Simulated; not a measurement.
# BaO (CsCl type): gap against strain (uniaxial along x, other directions held)

BaO built on the CsCl prototype, relaxed with r2SCAN, then strained (uniaxial along x, other directions held; changes of length per length, axes as in the cell below) with the atoms relaxed again within the symmetry that is left. Space group Pm-3m (No. 221), cubic; conventional cell a = 3.319 Å, 18.28 Å³ an atom. Around Ba lie 8 O at 2.87 Å; around O lie 8 Ba at 2.87 Å. The calculation is spin-unpolarised, and the structure need not be a phase that has been made.

```
CELL_PARAMETERS angstrom
3.31891 0.00000 0.00000
0.00000 3.31891 0.00000
0.00000 0.00000 3.31891
ATOMIC_POSITIONS crystal
Ba 0.00000 0.00000 0.00000
O 0.50000 0.50000 0.50000
```

Gaps are the least over each mesh (PBE 8×8×8, r2SCAN 8×8×8, HSE06 6×6×6 when unstrained) and the special points, which keep their unstrained names; stress is the change from the unstrained cell, compression positive.

```tsv
strain (%)	gap, PBE (eV)	gap, r2SCAN (eV)	gap, HSE06 (eV)	edges, HSE06	stress along the strain, r2SCAN (GPa)	energy rise, r2SCAN (meV/atom)
-5.21	1.608	2.036	2.939	Γ	+15.00	42.4
-4.81	1.633	2.059	2.963	Γ	+13.67	35.8
0.0	1.858	2.275	3.175	Γ	0.00	0.0
+0.3	1.855	2.270	3.172	Γ	-0.74	0.1
```

Between zero and the nearest strains the slope of the HSE06 gap against strain is +0.044 eV per percent for negative and -0.011 for positive strain; it falls either way, as happens when edge states split or other valleys take over.

Spin-orbit coupling is left out.

The meshes of the hybrids are coarse, so their gaps aren't converged to the digits shown.

Run times: 15 timed runs behind this (inputs of 2 atoms) took 0.77 s to 2.5 min of wall time each (median 6.6 s), on 2 to 4 threads of Arm Neoverse N1 (where recorded). Of these: PBE single point (3 runs), 0.77 to 1.6 s each on 4 threads; PBE band structure, 4.6 s on 2 threads; PBE relaxation, 20 s on 2 threads; HSE06 single point (4 runs), 22 s to 2.5 min each on 2 to 4 threads. Each time covers all that its run computed. Some hosts were shared, and the program was a development build.
